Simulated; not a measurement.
# NbTe2 (fluorite type): the cost of one run

Computed with an electronic-structure code (DFT PBE, scalar-relativistic, unless a step's input says otherwise).

## (1) The structure to begin with

Symmetry: Fm-3m, No. 225, cubic system. The conventional cell has a = 6.485 Å, b = 6.485 Å, c = 6.485 Å, α = 90.00°, β = 90.00°, γ = 90.00°. Nb (site symmetry m-3m) is surrounded by 8 Te at 2.81 Å. Around Te (site symmetry -43m) lie 4 Nb at 2.81 Å.

Coordinates:

```xyz
3
Lattice="0.0000 3.2424 3.2424 3.2424 0.0000 3.2424 3.2424 3.2424 0.0000" Properties=species:S:1:pos:R:3 pbc="T T T"
Nb    0.0000    0.0000    0.0000
Te    1.6212    1.6212    1.6212
Te    4.8636    4.8636    4.8636
```

Atoms are numbered in the order of the input: Nb1, Te2, Te3.

## (2) Relaxing the guess with PAW

input.yaml reads:

```yaml
crystal:
  lattice:
    - [0.0, 3.2424318032, 3.2424318032]
    - [3.2424318032, 0.0, 3.2424318032]
    - [3.2424318032, 3.2424318032, 0.0]
  atoms:
    - { symbol: Nb, position: [0.0, 0.0, 0.0] }
    - { symbol: Te, position: [0.25, 0.25, 0.25] }
    - { symbol: Te, position: [0.75, 0.75, 0.75] }
kpoints:
  mp_grid: { grid: [9, 9, 9] }
scf:
  occupations: { method: fermi_dirac, width: 0.03 }
hamiltonian:
  xc: pbe
  pseudopotentials: { kind: paw }
output:
  forces: true
  stress: true
  write_density: true
  write_potential: true
  elf: true
  volumetric_format: npy
relax:
  f_tol: 0.005
  max_steps: 80
  cell: {}
```

Command:

```sh
dft run input.yaml --threads 1 --pin off --max-ram 3072MiB --backend cpu --events-out ev --progress --plain --runs-dir out
```

**Question.** How long does this run take on 1 thread of Intel Xeon Platinum 8488C (Sapphire Rapids), shared host?

About 14 s.
